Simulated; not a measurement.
The calculation used DFT PBE, scalar-relativistic, plane waves, PAW. The screen uses 420 eV, coarse Γ-centred meshes (up to 0.6 Å⁻¹ on the start cell), Gaussian smearing of 0.2 eV, tolerances of 0.08 eV/Å and 0.8 GPa and 16 steps at most, with the symmetry of each start kept. No spin polarisation. Energies are free energies per atom, good to about 0.1 eV/atom between metallic cells, end volumes are rough, and groups of ends are read at 0.1 Å.

Two trial cells of In3Sb2As, not yet relaxed:

A.

```cif
data_structure
_symmetry_space_group_name_H-M 'R32:H'
_symmetry_Int_Tables_number 155
_cell_length_a 6.6413
_cell_length_b 6.6413
_cell_length_c 13.1547
_cell_angle_alpha 90.000
_cell_angle_beta 90.000
_cell_angle_gamma 120.000
_cell_volume 502.48
loop_
_atom_site_label
_atom_site_type_symbol
_atom_site_symmetry_multiplicity
_atom_site_Wyckoff_symbol
_atom_site_fract_x
_atom_site_fract_y
_atom_site_fract_z
_atom_site_occupancy
In1 In 9 e 0.90902 0.66667 0.16667 1
Sb1 Sb 6 c 0.33333 0.66667 0.91663 1
As1 As 3 b 0.33333 0.66667 0.16667 1
```

B.

```cif
data_structure
_symmetry_space_group_name_H-M 'Immm'
_symmetry_Int_Tables_number 71
_cell_length_a 5.3216
_cell_length_b 7.1612
_cell_length_c 9.3011
_cell_angle_alpha 90.000
_cell_angle_beta 90.000
_cell_angle_gamma 90.000
_cell_volume 354.46
loop_
_atom_site_label
_atom_site_type_symbol
_atom_site_symmetry_multiplicity
_atom_site_Wyckoff_symbol
_atom_site_fract_x
_atom_site_fract_y
_atom_site_fract_z
_atom_site_occupancy
In1 In 4 i 0.50000 0.50000 0.21313 1
In2 In 2 b 0.50000 0.00000 0.00000 1
Sb1 Sb 2 a 0.00000 0.00000 0.00000 1
Sb2 Sb 2 d 0.00000 0.50000 0.00000 1
As1 As 2 c 0.50000 0.50000 0.00000 1
```

**Question.** Which is lower as given, and which after relaxing?

**Answer.** As given, B is lower by 0.21 eV/atom. Relaxed, A is lower by 0.17 eV/atom, so the order turns round. A goes from R32 at 27.9 Å³/atom to R32 at 30.9 Å³/atom and gains 1.81 eV/atom. B goes from Immm at 29.5 Å³/atom to Immm at 34.5 Å³/atom and gains 1.44 eV/atom. The closest pair in A goes from In–Sb at 2.26 Å to In–As at 2.80 Å. The closest pair in B goes from In–As at 1.98 Å to In–As at 2.72 Å. At the end: counting In or Sb atoms around As (for each partner element, those within 1.25 times its shortest distance or 1.15 times the sum of covalent radii, where it is the nearest in units of that sum or under 1.3; a plus sign parts groups by distance over the sum of covalent radii), A has As 5+3 and B has As 6. B holds Sb–Sb chains (shortest 3.05 Å); in A the shortest Sb–Sb distance is 3.64 Å.

Spin–orbit coupling, which can matter for Sb, is left out.

Run times: of two of the runs behind this (PBE cell relaxation; inputs of 6 atoms), the shorter needed 1.9 min of wall time and the longer 2 min, on one thread of Arm Neoverse V1. Launch command: `dft run input.yaml --threads 1 --pin off --max-ram 2560MiB --backend cpu --events-out ev --progress --plain --runs-dir out`. The hosts were shared, so the times are rough. The program was a development build.
